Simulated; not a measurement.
Input

```yaml
crystal:
  lattice:
    - [-1.4149597588, 1.4149597588, 1.4149597588]
    - [1.4149597588, -1.4149597588, 1.4149597588]
    - [1.4149597588, 1.4149597588, -1.4149597588]
  atoms:
    - { symbol: Cr, position: [0.0, 0.0, 0.0] }
hamiltonian:
  xc: r2scan
  pseudopotentials:
    kind: paw
    paw:
      Cr: "pseudopotentials/Cr.paw"
basis:
  ecutwfc: 500
  fft_grid_basis: typed
kpoints:
  mp_grid: { grid: [25, 25, 25], shift: [0, 0, 0] }
magnetization:
  spin_polarized: false
scf:
  occupations: { method: fermi_dirac, width: 0.1 }
```

Output

```
Engine: dft, x86_64-unknown-linux-gnu
Pseudopotentials: kind: paw
Pseudopotential: Cr, paw, valence charge 14, recommended cutoff 500 eV (meta_gga) 
Functional definition: r2SCAN
  parameter k0 = 0.174
  parameter k1 = 0.065
  parameter a1 = 4.9479
  exchange = r2scan_x(k0 = k0, k1 = k1, a1 = a1)
  correlation = r2scan_c
Crystal: 1 atoms, lattice volume = 11.332 Å³
Basis set: ecut = 500 eV, 321 PW (Γ), exchange–correlation on 72×72×72 points (64 copies of the dense FFT grid, shifted against one another)
Bands: 11, of which v1, the nominal top of the filled ones, is band 7 counted from 1 (6 counted from 0)
Symmetry: 48 space group operations
Space group: Im-3m (ITA 229), of the structure as read, at distance tolerance 2.2e-5 Å
k-points: 455 of 15625
Non-local potential: Cr, projectors of the file, l = 0: 3, l = 1: 2, l = 2: 3, l = 3: 1
PAW form: soft (Blöchl's): semilocal exchange-correlation on the pseudo side does not see the compensation charge
PAW frozen core: Cr, regenerated for the run's functional (the file was generated under x = pbe(κ = 0.804, μ = 0.2195149727645171), c = pbe(β = 0.06672455060314922))
PAW one-centre angular grid: Cr, 590 points (default); XC on 160 Gauss nodes
Initial density: superposition of atomic densities (neutral atoms: chi_scale 0, normalization atom), corrected by the library's trained network
Initial wavefunctions: pseudopotential atomic-orbital guess
Functional: x = r2scan, c = r2scan; τ floored in thin density (d = 2e-4 eV/Å³)
SCF iter   1: F=—  HF=-3382.466040 eV  |F-HF|=—  |Δ(HF+E_count)|=         —  Δρ=1.67e-2  dr2=2.25e-2  dr2_τ=1.16e-2  ethr=1.77e-3  ⟨swp⟩=4.1  Hψ=24342  notcnv=0
SCF iter   2: F=—  HF=-3382.463553 eV  |F-HF|=—  |Δ(HF+E_count)|=   2.49e-3  Δρ=1.06e-2  dr2=7.87e-3  dr2_τ=5.20e-4  ethr=1.61e-4  ⟨swp⟩=2.9  Hψ=13546  notcnv=0
SCF iter   3: F=—  HF=-3382.461572 eV  |F-HF|=—  |Δ(HF+E_count)|=   1.98e-3  Δρ=2.63e-3  dr2=1.32e-4  dr2_τ=1.42e-4  ethr=5.62e-5  ⟨swp⟩=2.5  Hψ=8848  notcnv=0
SCF iter   4: F=—  HF=-3382.461918 eV  |F-HF|=—  |Δ(HF+E_count)|=   3.46e-4  Δρ=1.11e-4  dr2=3.25e-7  dr2_τ=8.08e-7  ethr=9.41e-7  ⟨swp⟩=2.2  Hψ=8103  notcnv=0
SCF iter   5: F=—  HF=-3382.461916 eV  |F-HF|=—  |Δ(HF+E_count)|=   1.68e-6  Δρ=5.20e-5  dr2=1.51e-7  dr2_τ=1.31e-8  ethr=2.32e-9  ⟨swp⟩=2.0  Hψ=8297  notcnv=0
SCF iter   6: F=-3382.461916 eV  HF=-3382.461916 eV  |F-HF|=4.13e-10  |Δ(HF+E_count)|=   3.36e-8  Δρ=7.05e-6  dr2=1.78e-9  dr2_τ=2.03e-10  ethr=7.14e-10  ⟨swp⟩=2.0  Hψ=10041  notcnv=0
SCF 1 converged in 6 iterations: F = -3382.461916 eV  dr2 = 1.78e-9
SCF converged after 6 iterations
Free energy (F): -3382.461916 eV
Harris-Foulkes:  -3382.461916 eV  (|F-HF|=4.13e-10)
Internal energy: -3382.440317 eV  (E = F + TS)
E sigma→0 (E₀):  -3382.451117 eV
Entropy (-TS):   -0.021599 eV (-21.599 meV/atom)
Fermi energy:    19.779644 eV
--- Per-component energies (eV) ---
  E_band       = -156.380523
  E_kinetic    = 344.010615
  E_local      = -1155.301552  (includes V_loc(G=0)·N_el)
  E_nonlocal   = 78.475382
  E_hartree    = 505.702544
  E_xc         = -138.282438
  E_vxc        = -201.222598  (∫ρ·V_xc dr)
  E_paw        = -1202.035722  (= ΣΔE_a)
  E_vpaw       = -246.432599  (= ΣTr[D̂ρ^β])
  E_aug_tail   = 0.000233  (compensation charges beyond the density's cutoff)
  E_vtau       = 12.683529  (kinetic-family band-sum trace: ∫τ·v_τ [+ j·A + Jᵃ·Aᵃ] dr)
  E_ewald      = -1814.737053
  E_core_change = -0.272327  (= ΣΔE_core)
  E_smearing   = -0.021599  (= −TS)
  E_closure    = 0.000000  (closes the sum)
  Σ components = -3382.461916   (vs F -3382.461916, Δ=0.00e0)
```

The run behind this took 9.4 s (wall time) on one thread (processor not recorded). The program was a development build.
